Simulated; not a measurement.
# KNbO3: the cost of one run

Program: an electronic-structure code. Level of theory: DFT LDA, all-electron LAPW, scalar-relativistic unless said. These are calculated values, not measurements.

1 further run of the same task is left out (set aside as unsound or not needed).

**1. Starting point**

The structure is cubic, space group Pm-3m (No. 221). The conventional cell has a = 3.954 Å, b = 3.954 Å, c = 3.954 Å, α = 90.00°, β = 90.00°, γ = 90.00°. Around K (site symmetry m-3m) lie 12 O at 2.80 Å. Around Nb (site symmetry m-3m) lie 6 O at 1.98 Å. O (site symmetry 4/mmm) is surrounded by 2 Nb at 1.98 Å and 4 K at 2.80 Å.

Coordinates:

```
CELL_PARAMETERS angstrom
3.95354 0.00000 0.00000
0.00000 3.95354 0.00000
0.00000 0.00000 3.95354
ATOMIC_POSITIONS crystal
K 0.00000 0.00000 0.00000
Nb 0.50000 0.50000 0.50000
O 0.00000 0.50000 0.50000
O 0.50000 0.00000 0.50000
O 0.50000 0.50000 0.00000
```

Cartesian axes are those of the input's lattice vectors. The structure goes back to a database entry.

**2. Reference run, LAPW**

File input.yaml:

```yaml
crystal:
  lattice:
    - [3.95353814963, 0.0, 0.0]
    - [0.0, 3.95353814963, 0.0]
    - [0.0, 0.0, 3.95353814963]
  atoms:
    - { symbol: K, position: [0.0, 0.0, 0.0] }
    - { symbol: Nb, position: [0.5, 0.5, 0.5] }
    - { symbol: O, position: [0.0, 0.5, 0.5] }
    - { symbol: O, position: [0.5, 0.0, 0.5] }
    - { symbol: O, position: [0.5, 0.5, 0.0] }
kpoints:
  mp_grid: { grid: [4, 4, 4] }
scf:
  occupations: { method: fixed }
hamiltonian:
  xc: lda
  pseudopotentials: { kind: all_electron, lapw: { basis_error: 0.001 } }
phonons:
  supercell: [1, 1, 1]
```

Command:

```bash
$ dft run input.yaml --threads 2 --pin off --max-ram 6144MiB --backend cpu --events-out ev --progress --plain --runs-dir out
```

What time and memory should one allow on 2 threads of Intel Xeon 6975P-C (Granite Rapids), shared host?

About 30 s, with a peak of 0.5 GiB.
